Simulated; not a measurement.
**NiTe2: how the settings move a single-point run**

Aim: see which settings change the result for NiTe2, by how much, and at what cost. The cell is built on a prototype (3R-MoS2 type) and needn't be the phase found in nature.

Computed with an electronic-structure code (reference: DFT, PBE, plane waves, PAW, unless a step's input says otherwise).

### 1 The system as given

The structure is trigonal, space group R3m (No. 160). Conventional cell: a = 3.716 Å, b = 3.716 Å, c = 17.971 Å, α = 90.00°, β = 90.00°, γ = 120.00°. Ni (site symmetry 3m) is surrounded by 6 Te at 2.58 to 2.59 Å. Te (site symmetry 3m) is surrounded by 3 Ni at 2.59 Å and 1 Te at 2.89 Å. Around Te (site symmetry 3m) lie 3 Ni at 2.58 Å and 1 Te at 2.89 Å.

Structure file:

```xyz
3
Lattice="1.8579 1.0726 5.9905 -1.8579 1.0726 5.9905 0.0000 -2.1453 5.9905" Properties=species:S:1:pos:R:3 pbc="T T T"
Ni    0.0000    0.0000   -0.0071
Te    0.0000    0.0000    7.4380
Te    0.0000    0.0000    4.5500
```

### 2 Baseline

input.yaml reads:

```yaml
crystal:
  lattice:
    - [1.8578570444, 1.0726342647, 5.9904778563]
    - [-1.8578570444, 1.0726342647, 5.9904778563]
    - [0.0, -2.1452685293, 5.9904778563]
  atoms:
    - { symbol: Ni, position: [-0.0003927537, -0.0003927537, -0.0003927537] }
    - { symbol: Te, position: [0.4138772174, 0.4138772174, 0.4138772174] }
    - { symbol: Te, position: [0.253182203, 0.253182203, 0.253182203] }
kpoints:
  mp_grid: { grid: [6, 6, 6] }
hamiltonian:
  xc: pbe
scf:
  occupations: { method: fermi_dirac, width: 0.02 }
  n_extra_bands: 4
output:
  forces: true
  stress: true
  eigenvalues: true
```

Launch:

```bash
dft run input.yaml --threads 4 --pin off --max-ram 3686MiB --backend cpu --events-out ev --progress --plain --runs-dir out
```

The main lines of its log:

```text
[...]
Basis set: ecut = 420 eV, 1437 PW (Γ), FFT grids on a1−a3, a2−a3, a3, exchange–correlation on 50×50×90 points (8 copies of the dense FFT grid, shifted against one another)
[...]
k-points: 32 of 216 (time reversal used)
[...]
SCF iter   1: F=—  HF=-19799.912044 eV  |F-HF|=—  |Δ(HF+E_count)|=         —  Δρ=5.70e-3  dr2=1.81e-2  ethr=1.77e-3  ⟨swp⟩=6.7  Hψ=4066  notcnv=0
preconditioner: auto → LDOS  [metal: Δε(μ)=0.029 eV  Ē_g=7.360 eV  σ=0.020 eV  W_gap=0.34  n_scr=22 (ndim 8)  ℏωp=20.6 eV  f_vac=0.022  D(μ)=3.00/eV (n_scr^D=28)  β→1.0]
SCF iter   2: F=—  HF=-19799.913367 eV  |F-HF|=—  |Δ(HF+E_count)|=   1.32e-3  Δρ=3.04e-3  dr2=7.28e-3  ethr=3.62e-5  ⟨swp⟩=3.3  Hψ=1920  notcnv=0  defer=5
[...]
SCF iter   7: F=—  HF=-19799.911469 eV  |F-HF|=—  |Δ(HF+E_count)|=   5.05e-7  Δρ=1.70e-5  dr2=2.72e-7  ethr=4.79e-9  ⟨swp⟩=2.1  Hψ=1181  notcnv=0  defer=5
SCF iter   8: F=-19799.911469 eV  HF=-19799.911469 eV  |F-HF|=1.94e-8  |Δ(HF+E_count)|=   1.07e-8  Δρ=6.45e-6  dr2=2.38e-8  ethr=2.00e-10  ⟨swp⟩=6.0  Hψ=3830  notcnv=0
[...]
SCF converged after 8 iterations
Free energy (F): -19799.911469 eV
[...]
E sigma→0 (E₀):  -19799.909538 eV
[...]
Fermi energy:    11.755374 eV
[...]
  P = ⅓ Tr σ = 2.3931 GPa (23.931 kbar)
[...]
```

Wall time 3.3 s (4 threads of Arm Neoverse N1, shared host); peak memory 0.43 GiB.

### 3 Variant: mp_grid.grid [3, 3, 3]

Changes to input.yaml since step 2:

```diff
@@ -10,3 +10,3 @@
 kpoints:
-  mp_grid: { grid: [6, 6, 6] }
+  mp_grid: { grid: [3, 3, 3] }
 hamiltonian:
```

Launch:

```bash
dft run input.yaml --threads 4 --pin off --max-ram 3686MiB --backend cpu --events-out ev --progress --plain --runs-dir out
```

The log of the run, shortened:

```text
Warning: RAYON_NUM_THREADS=4 ignored (pool sized by the plan → 4); use --threads N
[...]
scf.n_extra_bands = 4 over 25 filled bands (N_el = 50.0): the run solves 29 bands
[...]
Pseudopotentials: kind: paw
Pseudopotential: Ni, paw, valence charge 18, recommended cutoff 420 eV (normal), Ni.paw
Pseudopotential: Te, paw, valence charge 16, recommended cutoff 420 eV (normal), Te.paw
Functional definition: PBE
[...]
Crystal: 3 atoms, lattice volume = 71.627 Å³
Basis set: ecut = 420 eV, 1437 PW (Γ), FFT grids on a1−a3, a2−a3, a3, exchange–correlation on 50×50×90 points (8 copies of the dense FFT grid, shifted against one another)
Bands: 29, of which v1, the nominal top of the filled ones, is band 25 counted from 1 (24 counted from 0)
Symmetry: 6 space group operations
Space group: R3m (ITA 160), of the structure as read, at distance tolerance 4.2e-5 Å
k-points: 6 of 27 (time reversal used)
[...]
SCF iter   1: F=—  HF=-19800.138343 eV  |F-HF|=—  |Δ(HF+E_count)|=         —  Δρ=1.49e-2  dr2=1.37e-1  ethr=1.77e-3  ⟨swp⟩=7.2  Hψ=777  notcnv=0
[...]
SCF iter   8: F=-19800.128113 eV  HF=-19800.128113 eV  |F-HF|=5.86e-9  |Δ(HF+E_count)|=   5.18e-8  Δρ=4.17e-6  dr2=1.10e-8  ethr=2.00e-10  ⟨swp⟩=5.5  Hψ=820  notcnv=0
[...]
SCF converged after 8 iterations
Free energy (F): -19800.128113 eV
[...]
E sigma→0 (E₀):  -19800.126111 eV
Entropy (-TS):   -0.004005 eV (-1.335 meV/atom)
Fermi energy:    11.874974 eV
[...]
--- Forces (eV/Å), atoms counted from 1 ---
  atom   1  Ni     0.00000000    -0.00000000    -0.00038677
  atom   2  Te    -0.00000000     0.00000000     0.22004969
  atom   3  Te    -0.00000000    -0.00000000    -0.21960956
[...]
--- Stress (GPa, compression-positive) ---
        0.073863      -0.000000      -0.000000
       -0.000000       0.073863       0.000000
       -0.000000       0.000000       4.409801
  P = ⅓ Tr σ = 1.5192 GPa (15.192 kbar)
--- Band table (eV; the first three rows and the last of 6) ---
[...]
```

Run time: 1.2 s. Hardware: 4 threads of Arm Neoverse N1, shared host; peak memory 0.4 GiB.

Changing the k-point mesh moves the energy by -72.2 meV/atom, and the pressure goes from 2.4 to 1.5 GPa and the largest force goes from 0.44 to 0.22 eV/Å. Sampling errors of the energy have no fixed sign. Cost: 1.2 s against 3.3 s.

### 4 Changed: occupations.method gaussian, occupations.width 0.05

Changes to input.yaml since step 2:

```diff
@@ -14,3 +14,3 @@
 scf:
-  occupations: { method: fermi_dirac, width: 0.02 }
+  occupations: { method: gaussian, width: 0.05 }
   n_extra_bands: 4
```

Launch:

```bash
dft run input.yaml --threads 4 --pin off --max-ram 3686MiB --backend cpu --events-out ev --progress --plain --runs-dir out
```

The log of the run, shortened:

```text
Warning: RAYON_NUM_THREADS=4 ignored (pool sized by the plan → 4); use --threads N
[...]
scf.n_extra_bands = 4 over 25 filled bands (N_el = 50.0): the run solves 29 bands
[...]
[... 4 set-up lines as earlier in the session ...]
[...]
Crystal: 3 atoms, lattice volume = 71.627 Å³
Basis set: ecut = 420 eV, 1437 PW (Γ), FFT grids on a1−a3, a2−a3, a3, exchange–correlation on 50×50×90 points (8 copies of the dense FFT grid, shifted against one another)
Bands: 29, of which v1, the nominal top of the filled ones, is band 25 counted from 1 (24 counted from 0)
[... 2 set-up lines as earlier in the session ...]
k-points: 32 of 216 (time reversal used)
[...]
SCF iter   1: F=—  HF=-19799.912007 eV  |F-HF|=—  |Δ(HF+E_count)|=         —  Δρ=5.72e-3  dr2=1.83e-2  ethr=1.77e-3  ⟨swp⟩=6.2  Hψ=3966  notcnv=0
[...]
SCF iter   8: F=-19799.911426 eV  HF=-19799.911426 eV  |F-HF|=5.83e-9  |Δ(HF+E_count)|=   1.95e-9  Δρ=4.01e-6  dr2=7.58e-9  ethr=2.00e-10  ⟨swp⟩=6.0  Hψ=3395  notcnv=0
[...]
SCF converged after 8 iterations
Free energy (F): -19799.911426 eV
[...]
E sigma→0 (E₀):  -19799.909575 eV
Entropy (-TS):   -0.003702 eV (-1.234 meV/atom)
Fermi energy:    11.755048 eV
[...]
--- Forces (eV/Å), atoms counted from 1 ---
  atom   1  Ni     0.00000000    -0.00000000    -0.00687328
  atom   2  Te    -0.00000000     0.00000000     0.44414962
  atom   3  Te    -0.00000000    -0.00000000    -0.43727357
[...]
--- Stress (GPa, compression-positive) ---
        2.108443      -0.000000      -0.000000
       -0.000000       2.108443       0.000000
       -0.000000       0.000000       2.953992
  P = ⅓ Tr σ = 2.3903 GPa (23.903 kbar)
--- Band table (eV; the first three rows and the last of 32) ---
[...]
```

It took 3.2 s on 4 threads of Arm Neoverse N1, shared host; peak memory 0.43 GiB.

Changing the smearing leaves the energy as it was (0.0 meV/atom).

### 5 Changing settings: pseudopotentials.kind nc

Changes to input.yaml since step 2:

```diff
@@ -13,2 +13,3 @@
   xc: pbe
+  pseudopotentials: { kind: nc }
 scf:
```

Launch:

```bash
dft run input.yaml --threads 4 --pin off --max-ram 3686MiB --backend cpu --events-out ev --progress --plain --runs-dir out
```

The log of the run, shortened:

```text
Warning: RAYON_NUM_THREADS=4 ignored (pool sized by the plan → 4); use --threads N
[...]
scf.n_extra_bands = 4 over 25 filled bands (N_el = 50.0): the run solves 29 bands
[...]
Pseudopotentials: kind: nc
Pseudopotential: Ni, nc, valence charge 18, recommended cutoff 1400 eV (normal), Ni.nc.paw
Pseudopotential: Te, nc, valence charge 16, recommended cutoff 1120 eV (normal), Te.nc.paw
[... 1 set-up line as earlier in the session ...]
[...]
Crystal: 3 atoms, lattice volume = 71.627 Å³
Basis set: ecut = 1400 eV, 8539 PW (Γ), FFT grids on a1−a3, a2−a3, a3, exchange–correlation on 96×96×160 points (8 copies of the dense FFT grid, shifted against one another)
Bands: 29, of which v1, the nominal top of the filled ones, is band 25 counted from 1 (24 counted from 0)
[... 2 set-up lines as earlier in the session ...]
k-points: 32 of 216 (time reversal used)
[...]
SCF iter   1: F=—  HF=-10568.066171 eV  |F-HF|=—  |Δ(HF+E_count)|=         —  Δρ=1.78e-1  dr2=2.81e1  ethr=3.10e-3  ⟨swp⟩=14.1  Hψ=6488  notcnv=0
[...]
SCF iter   9: F=-10563.413377 eV  HF=-10563.413377 eV  |F-HF|=1.26e-9  |Δ(HF+E_count)|=   5.57e-8  Δρ=3.09e-6  dr2=2.57e-9  ethr=2.00e-10  ⟨swp⟩=14.3  Hψ=6537  notcnv=0
[...]
SCF converged after 9 iterations
Free energy (F): -10563.413377 eV
[...]
E sigma→0 (E₀):  -10563.411592 eV
Entropy (-TS):   -0.003570 eV (-1.190 meV/atom)
Fermi energy:    11.843273 eV
[...]
--- Forces (eV/Å), atoms counted from 1 ---
  atom   1  Ni    -0.00000000    -0.00000000    -0.00730831
  atom   2  Te    -0.00000000     0.00000000     0.44686637
  atom   3  Te     0.00000000    -0.00000000    -0.43955569
[...]
--- Stress (GPa, compression-positive) ---
        2.070838      -0.000000      -0.000000
       -0.000000       2.070838       0.000000
       -0.000000       0.000000       2.990943
  P = ⅓ Tr σ = 2.3775 GPa (23.775 kbar)
--- Band table (eV; the first three rows and the last of 32) ---
[...]
```

Run time: 22 s. Hardware: 4 threads of Arm Neoverse N1, shared host; peak memory 0.77 GiB.

After a change of potentials the difference of the totals has no physical meaning; pressure, gap, moments and forces, where computed, barely move. The two sets of potentials agree on what can be compared. Cost: 9 SCF cycles against 8, 22 s against 3.3 s.

### 6 Variant: ecutwfc 200

Changes to input.yaml since step 2:

```diff
@@ -20 +20,3 @@
   eigenvalues: true
+basis:
+  ecutwfc: 200
```

Launch:

```bash
dft run input.yaml --threads 4 --pin off --max-ram 3686MiB --backend cpu --events-out ev --progress --plain --runs-dir out
```

The log of the run, shortened:

```text
Warning: basis.ecutwfc = 200 eV is below the records' recommended 420 eV, and the density's cutoff is lower with it unless basis.ecutrho_ratio is high enough to keep the records' density cutoff: compare with a run at a higher cutoff
Warning: RAYON_NUM_THREADS=4 ignored (pool sized by the plan → 4); use --threads N
[...]
scf.n_extra_bands = 4 over 25 filled bands (N_el = 50.0): the run solves 29 bands
[...]
[... 4 set-up lines as earlier in the session ...]
[...]
Crystal: 3 atoms, lattice volume = 71.627 Å³
Basis set: ecut = 200 eV, 481 PW (Γ), FFT grids on a1−a3, a2−a3, a3, exchange–correlation on 36×36×60 points (8 copies of the dense FFT grid, shifted against one another)
Bands: 29, of which v1, the nominal top of the filled ones, is band 25 counted from 1 (24 counted from 0)
[... 2 set-up lines as earlier in the session ...]
k-points: 32 of 216 (time reversal used)
[...]
SCF iter   1: F=—  HF=-19773.139657 eV  |F-HF|=—  |Δ(HF+E_count)|=         —  Δρ=1.42e-1  dr2=7.08e0  ethr=1.77e-3  ⟨swp⟩=6.2  Hψ=3442  notcnv=0
[...]
SCF iter  10: F=-19769.975187 eV  HF=-19769.975187 eV  |F-HF|=3.82e-9  |Δ(HF+E_count)|=   4.07e-8  Δρ=3.52e-6  dr2=1.20e-8  ethr=1.70e-10  ⟨swp⟩=2.0  Hψ=2882  notcnv=0
[...]
SCF converged after 10 iterations
Free energy (F): -19769.975187 eV
[...]
E sigma→0 (E₀):  -19769.973426 eV
Entropy (-TS):   -0.003521 eV (-1.174 meV/atom)
Fermi energy:    11.470803 eV
[...]
--- Forces (eV/Å), atoms counted from 1 ---
  atom   1  Ni     0.00000000    -0.00000000    -0.00652696
  atom   2  Te     0.00000000     0.00000000     0.12226405
  atom   3  Te    -0.00000000    -0.00000000    -0.11564858
[...]
--- Stress (GPa, compression-positive) ---
       -3.458342      -0.000000       0.000000
       -0.000000      -3.458342       0.000000
       -0.000000       0.000000      -2.351741
  P = ⅓ Tr σ = -3.0895 GPa (-30.895 kbar)
--- Band table (eV; the first three rows and the last of 32) ---
[...]
```

Wall time 2 s (4 threads of Arm Neoverse N1, shared host); peak memory 0.36 GiB.

Changing the cutoff moves the energy by +9.98 eV/atom, and the pressure goes from 2.4 to -3.1 GPa and the largest force goes from 0.44 to 0.12 eV/Å. The lower cutoff gives the higher energy: the smaller basis describes the state less well. The log warns that the cutoff is under what these potentials recommend, so the shift is basis error. Cost: 10 SCF cycles against 8, 2 s against 3.3 s.

### 7 Changed: n_extra_bands 1

Changes to input.yaml since step 2:

```diff
@@ -15,3 +15,3 @@
   occupations: { method: fermi_dirac, width: 0.02 }
-  n_extra_bands: 4
+  n_extra_bands: 1
 output:
```

Launch:

```bash
dft run input.yaml --threads 4 --pin off --max-ram 3686MiB --backend cpu --events-out ev --progress --plain --runs-dir out
```

The log of the run, shortened:

```text
Warning: RAYON_NUM_THREADS=4 ignored (pool sized by the plan → 4); use --threads N
[...]
scf.n_extra_bands = 1 over 25 filled bands (N_el = 50.0): the run solves 26 bands
[...]
[... 4 set-up lines as earlier in the session ...]
[...]
Crystal: 3 atoms, lattice volume = 71.627 Å³
Basis set: ecut = 420 eV, 1437 PW (Γ), FFT grids on a1−a3, a2−a3, a3, exchange–correlation on 50×50×90 points (8 copies of the dense FFT grid, shifted against one another)
Bands: 26, of which v1, the nominal top of the filled ones, is band 25 counted from 1 (24 counted from 0)
[... 2 set-up lines as earlier in the session ...]
k-points: 32 of 216 (time reversal used)
[...]
SCF iter   1: F=—  HF=-19799.912059 eV  |F-HF|=—  |Δ(HF+E_count)|=         —  Δρ=5.58e-3  dr2=1.75e-2  ethr=1.77e-3  ⟨swp⟩=6.4  Hψ=3530  notcnv=0
[...]
SCF iter   8: F=-19799.911469 eV  HF=-19799.911469 eV  |F-HF|=1.30e-8  |Δ(HF+E_count)|=   1.06e-8  Δρ=5.47e-6  dr2=1.50e-8  ethr=2.00e-10  ⟨swp⟩=4.2  Hψ=2992  notcnv=0
[...]
SCF converged after 8 iterations
Free energy (F): -19799.911469 eV
[...]
E sigma→0 (E₀):  -19799.909538 eV
Entropy (-TS):   -0.003862 eV (-1.287 meV/atom)
Fermi energy:    11.755379 eV
[...]
--- Forces (eV/Å), atoms counted from 1 ---
  atom   1  Ni     0.00000000    -0.00000000    -0.00657283
  atom   2  Te     0.00000000     0.00000000     0.44464008
  atom   3  Te    -0.00000000    -0.00000000    -0.43806072
[...]
--- Stress (GPa, compression-positive) ---
        2.104435      -0.000000      -0.000000
       -0.000000       2.104435       0.000000
       -0.000000       0.000000       2.970191
  P = ⅓ Tr σ = 2.3930 GPa (23.930 kbar)
--- Band table (eV; the first three rows and the last of 32) ---
[... band rows left out ...]
[...]
```

It took 3.7 s on 4 threads of Arm Neoverse N1, shared host; peak memory 0.43 GiB.

Energy and cycle count are those of the reference, so the change (band count) left the result and the number of cycles as they were.

### 8 The same system, input altered

Changes to input.yaml since step 2:

```diff
@@ -15,3 +15,3 @@
   occupations: { method: fermi_dirac, width: 0.02 }
-  n_extra_bands: 4
+  n_extra_bands: 0
 output:
```

Launch:

```bash
dft run input.yaml --threads 4 --pin off --max-ram 3686MiB --backend cpu --events-out ev --progress --plain --runs-dir out
```

The log of the run:

```text
Error: inconsistent input (scf.n_extra_bands, scf.occupations.method): n_bands = 25 leaves no empty band above the 25 bands per channel that the deck's 50 electrons occupy, and the occupations search for the Fermi level (a smearing at a finite width, or tetrahedra): a level found among occupied bands alone can fill a metal as an insulator; raise scf.n_extra_bands until at least 26 bands are solved (omitted, it auto-derives to 30) (see scf.n_extra_bands in the input reference)
```

Run time: 0.08 s. Hardware: 4 threads of Arm Neoverse N1, shared host; peak memory 0.1 GiB.

### 9 Diagnosis

The program refused the input before any cycle. It says: «inconsistent input (scf.n_extra_bands, scf.occupations.method): n_bands = 25 leaves no empty band above the 25 bands per channel that the deck's 50 electrons occupy ...»

The suspect setting: scf.n_extra_bands is 0. There are no spare bands for the search of the Fermi level.

Fix: set scf.n_extra_bands to 4.

### 10 Comparison

| run | ending | energy change | pressure (GPa) | gap (eV) | force (eV/Å) | cycles | time |
| --- | --- | --- | --- | --- | --- | --- | --- |
| reference | converged | 0 | 2.4 | 0.00 | 0.44 | 8 | 3.3 s |
| 1: mp_grid.grid [3, 3, 3] | converged | -72.2 meV/atom | 1.5 | 0.00 | 0.22 | 8 | 1.2 s |
| 2: occupations.method gaussian, occupations.width 0.05 | converged | 0.0 meV/atom (σ→0) | 2.4 | 0.00 | 0.44 | 8 | 3.2 s |
| 3: pseudopotentials.kind nc | converged | not comparable | 2.4 | 0.00 | 0.45 | 9 | 22 s |
| 4: ecutwfc 200 | converged | +9.98 eV/atom | -3.1 | 0.00 | 0.12 | 10 | 2 s |
| 5: n_extra_bands 1 | converged | 0.0 meV/atom | 2.4 | 0.00 | 0.44 | 8 | 3.7 s |
| 6: n_extra_bands 0 | refused | - | - | - | - | - | 0.08 s |

Residual by cycle in the longest SCF loop of each run; runs are numbered as in the table. The quantity is the density residual dr2, in eV.

| cycle | reference | run 1 | run 2 | run 3 | run 4 | run 5 |
| --- | --- | --- | --- | --- | --- | --- |
| 1 | 0.0181 | 0.137 | 0.0183 | 28.1 | 7.08 | 0.0175 |
| 2 | 0.00728 | 0.00784 | 0.00759 | 0.932 | 22.7 | 0.00547 |
| 3 | 0.00265 | 0.0288 | 0.00232 | 0.214 | 0.629 | 0.00313 |
| 4 | 2.4e-4 | 3.0e-4 | 1.4e-4 | 0.0109 | 0.223 | 5.4e-4 |
| 5 | 6.5e-5 | 5.1e-5 | 4.3e-5 | 0.00202 | 0.0505 | 7.9e-5 |
| 6 | 2.4e-6 | 1.4e-5 | 1.9e-6 | 7.3e-5 | 5.5e-4 | 2.0e-6 |
| 7 | 2.7e-7 | 1.3e-6 | 1.4e-7 | 1.3e-5 | 3.6e-4 | 1.3e-7 |
| 8 | 2.4e-8 | 1.1e-8 | 7.6e-9 | 2.1e-7 | 3.0e-6 | 1.5e-8 |
| 9 | - | - | - | 2.6e-9 | 8.5e-8 | - |
| 10 | - | - | - | - | 1.2e-8 | - |

Run 4 ran under the cutoff that the potentials recommend, as the log warns, so basis error is mixed into its values, and swamps them where the cutoff is far short. Of the variants the dearest is «pseudopotentials.kind nc» (22 s), the cheapest «mp_grid.grid [3, 3, 3]» (1.2 s), on a shared host. The reference has no spin polarisation; with Ni present, a magnetic state may lie lower. 1 of the 6 altered inputs did not end normally.
